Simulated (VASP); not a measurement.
# Mn (Fm-3m) in VASP: a series of runs

The runs below take Mn through single point, relaxation of cell and atoms, with PBE.

All numbers are computed with VASP 6.6.1; they aren't measurements. Logs are shortened: lines on timing, memory, paths and dates and some standing lists are left out, and cuts for length are marked.

**1. The structure**

It takes space group Fm-3m (No. 225, cubic). The conventional cell has a = 3.502 Å, b = 3.502 Å, c = 3.502 Å, α = 90.00°, β = 90.00°, γ = 90.00°. Around Mn (site symmetry m-3m) lie 12 Mn at 2.48 Å.

The cell was built by a generator and needn't be a form met in nature.

**2. Single point, PBE, collinear spin, typed start**

Contents of INCAR:

```
SYSTEM = Mn
PREC = Accurate ; ENCUT = 520
EDIFF = 1E-6 ; ISMEAR = 0
SIGMA = 0.1 ; LREAL = .False.
LASPH = .True. ; NELM = 150
ALGO = Fast ; ISIF = 2
LWAVE = .False. ; LCHARG = .False.
ISPIN = 2 ; MAGMOM = 1.17
LORBIT = 11 ; LMAXMIX = 4
GGA = PE ; NBANDS = 16
```

Contents of KPOINTS:

```
Automatic mesh
0
Gamma
  9 9 9
  0 0 0
```

Contents of POSCAR:

```
Mn
1.0
    1.2382827161      0.7149228595      2.0219091158
   -1.2382827161      0.7149228595      2.0219091158
    0.0000000000     -1.4298457189      2.0219091158
Mn
1
Direct
    0.0000000000      0.0000000000      0.0000000000
```

Potentials or basis: VASP PAW PBE potentials, release 64 (Mn_pv).

Launch:

```
$ cat potpaw_PBE.64/Mn_pv/POTCAR > POTCAR
$ mpirun -np 1 vasp_std > vasp.out
```

OUTCAR:

```text
SYSTEM = Mn
   PREC = Accurate
   ENCUT = 520
   EDIFF = 1E-6
   ISMEAR = 0
   LREAL = .False.
   LASPH = .True.
   NELM = 150
   ISIF = 2
   ISPIN = 2
   LORBIT = 11
   GGA = PE

 ion  position               nearest neighbor table
   1  0.000  0.000  0.000-

  LATTYP: Found a trigonal (rhomboedric) cell.
 ALAT       =     2.4764036934
 COS(alpha) =     0.4999346859

  Lattice vectors:

 A1 = (   1.2382827161,   0.7149228595,   2.0219091158)
 A2 = (  -1.2382827161,   0.7149228595,   2.0219091158)
 A3 = (   0.0000000000,  -1.4298457189,   2.0219091158)

Analysis of symmetry for initial positions (statically):
=====================================================================
 Subroutine PRICEL returns:
 Original cell was already a primitive cell.

 Routine SETGRP: Setting up the symmetry group for a
 trigonal (rhombohedral) supercell.

 Subroutine GETGRP returns: Found 12 space group operations
 (whereof 12 operations were pure point group operations)
 out of a pool of 12 trial point group operations.

The static configuration has the point symmetry D_3d.

Analysis of symmetry for dynamics (positions and initial velocities):
=====================================================================
 Subroutine PRICEL returns:
 Original cell was already a primitive cell.

 Routine SETGRP: Setting up the symmetry group for a
 trigonal (rhombohedral) supercell.

 Subroutine GETGRP returns: Found 12 space group operations
 (whereof 12 operations were pure point group operations)
 out of a pool of 12 trial point group operations.

The dynamic configuration has the point symmetry D_3d.

Analysis of structural, dynamic, and magnetic symmetry:
=====================================================================
 Subroutine PRICEL returns:
 Original cell was already a primitive cell.

 Routine SETGRP: Setting up the symmetry group for a
 trigonal (rhombohedral) supercell.

 Subroutine GETGRP returns: Found 12 space group operations
 (whereof 12 operations were pure point group operations)
 out of a pool of 12 trial point group operations.

The overall configuration has the point symmetry D_3d.

 Subroutine INISYM returns: Found 12 space group operations
 (whereof 12 operations are pure point group operations),
 and found     1 'primitive' translations

----------------------------------------------------------------------------------------

                                     Primitive cell

  volume of cell :      10.7397

  direct lattice vectors                    reciprocal lattice vectors
     1.238282716  0.714922860  2.021909116     0.403785011  0.233125385  0.164860691
[... 105 lines left out ...]
  volume/ion in A,a.u.               =      10.74        72.48
  Fermi-wavevector in a.u.,A,eV,Ry     =   1.744718  3.297040 41.416706  3.044042
  Thomas-Fermi vector in A             =   2.816544
   LORBIT       =     11    0 simple, 1 ext, 2 COOP (PROOUT), +10 PAW based schemes
   GGA     = PE    functional components
   LHFCALC =     F    Hartree Fock is set to
   AEXX    =    0.0000 exact exchange contribution
   IVDW    =     0    specifies the selected vdW correction
   LEPSILON=     F    determine dielectric tensor
   LRPA    =     F    only Hartree local field effects (RPA)
 spin polarized calculation
 RMM-DIIS sequential band-by-band and
 Gauss-broadening in eV      SIGMA  =   0.10
  energy-cutoff  :      520.00
  volume of cell :       10.74
 maximum number of plane-waves:       302
   NGX =  9   NGY =  9   NGZ =  9

 number of electron      12.9999999 magnetization       0.0006823

 number of electron      12.9999999 magnetization      -0.0000534

 Free energy of the ion-electron system (eV)
  ---------------------------------------------------
  ext. energy  EPLUGINS =         0.00000000
  ---------------------------------------------------
  free energy    TOTEN  =        -8.90869058 eV

  energy without entropy =       -8.90097275  energy(sigma->0) =       -8.90483167

 E-fermi :  10.5580     XC(G=0): -14.0220

 val. band max:       10.4763333699   @ k =   0.4444   0.2222   0.0000
 cond. band min:      10.6182314066   @ k =   0.4444   0.4444   0.1111
 fundamental gap:      0.1418980366
 Fermi energy:        10.5579690568

 spin component 1

 k-point     1 :       0.0000    0.0000    0.0000
  band No.  band energies     occupation
      1     -37.1175      1.00000
      2     -37.1175      1.00000
      3     -37.1173      1.00000
      4       2.1979      1.00000
      5       9.3816      1.00000
      6       9.3816      1.00000
[... 435 lines left out ...]
      5       6.6767      1.00000
      6      12.1702      0.00000
[... 8 lines left out ...]
     15      42.5841      0.00000
     16      52.2303      0.00000

 [... further k-points ...]

 spin component 2

 k-point     1 :       0.0000    0.0000    0.0000
  band No.  band energies     occupation
      1     -37.1175      1.00000
      2     -37.1175      1.00000
      3     -37.1173      1.00000
      4       2.1978      1.00000
      5       9.3816      1.00000
      6       9.3816      1.00000
[... 435 lines left out ...]
      5       6.6767      1.00000
      6      12.1702      0.00000
[... 8 lines left out ...]
     15      42.5841      0.00000
     16      52.2302      0.00000

 [... further k-points ...]

------------------------ aborting loop because EDIFF is reached ----------------------------------------

  FORCE on cell =-STRESS in cart. coord.  units (eV):
  Direction    XX          YY          ZZ          XY          YZ          ZX
  --------------------------------------------------------------------------------------
  -------------------------------------------------------------------------------------
  Total       -0.0097780     -0.0097780     -0.0075670      0.0000000     -0.0000000     -0.0000000
  in kB       -1.4587046     -1.4587046     -1.1288723      0.0000000     -0.0000000     -0.0000000
  external PRESSURE =      -1.3487605 kB  Pullay stress =       0.0000000 kB

 VOLUME and BASIS-vectors are now :
 -----------------------------------------------------------------------------
  energy-cutoff  :      520.00
  volume of cell :       10.74
      direct lattice vectors                 reciprocal lattice vectors
     1.238282716  0.714922860  2.021909116     0.403785011  0.233125385  0.164860691
    -1.238282716  0.714922860  2.021909116    -0.403785011  0.233125385  0.164860691
     0.000000000 -1.429845719  2.021909116     0.000000000 -0.466250769  0.164860691

 POSITION                                       TOTAL-FORCE (eV/Angst)
 -----------------------------------------------------------------------------------
      0.00000      0.00000      0.00000         0.000000      0.000000      0.000000
 -----------------------------------------------------------------------------------
    total drift:                               -0.000000      0.000000      0.000000

  FREE ENERGIE OF THE ION-ELECTRON SYSTEM (eV)
  ---------------------------------------------------
  free  energy   TOTEN  =        -8.9086905834 eV

  energy  without entropy=       -8.9009727472  energy(sigma->0) =       -8.90483167

 total charge

# of ion       s       p       d       tot
------------------------------------------
    1        0.425   6.402   5.158  11.985

 magnetization (x)

# of ion       s       p       d       tot
------------------------------------------
    1        0.000  -0.000  -0.000  -0.000
```

stdout:

```text
POSCAR found type information on POSCAR Mn
 POSCAR found :  1 types and       1 ions
 scaLAPACK will be used
 LDA part: xc-table for (Slater+PW92), standard interpolation
 POSCAR, INCAR and KPOINTS ok, starting setup
 FFT: planning ... GRIDC
 FFT: planning ... GRID_SOFT
 FFT: planning ... GRID
 WAVECAR not read
 entering main loop
WARNING in EDDRMM: call to ZHEGV failed, returncode =   6  3     14
```

Run time: 20 s. Hardware: 1 thread of Intel Xeon Platinum 8488C (Sapphire Rapids), shared host; peak memory 0.13 GiB.

What came out:

```yaml
Free_energy: -8.9087 eV
Pressure: -0.1 GPa
Band_gap_on_the_k_mesh: none (metal or under the smearing width)
Net_moment: 0.00 μB per cell
Valence_electrons_inside_the_program's_atomic_spheres: Mn 11.98
```

(Part 1 of 2 ends here.)
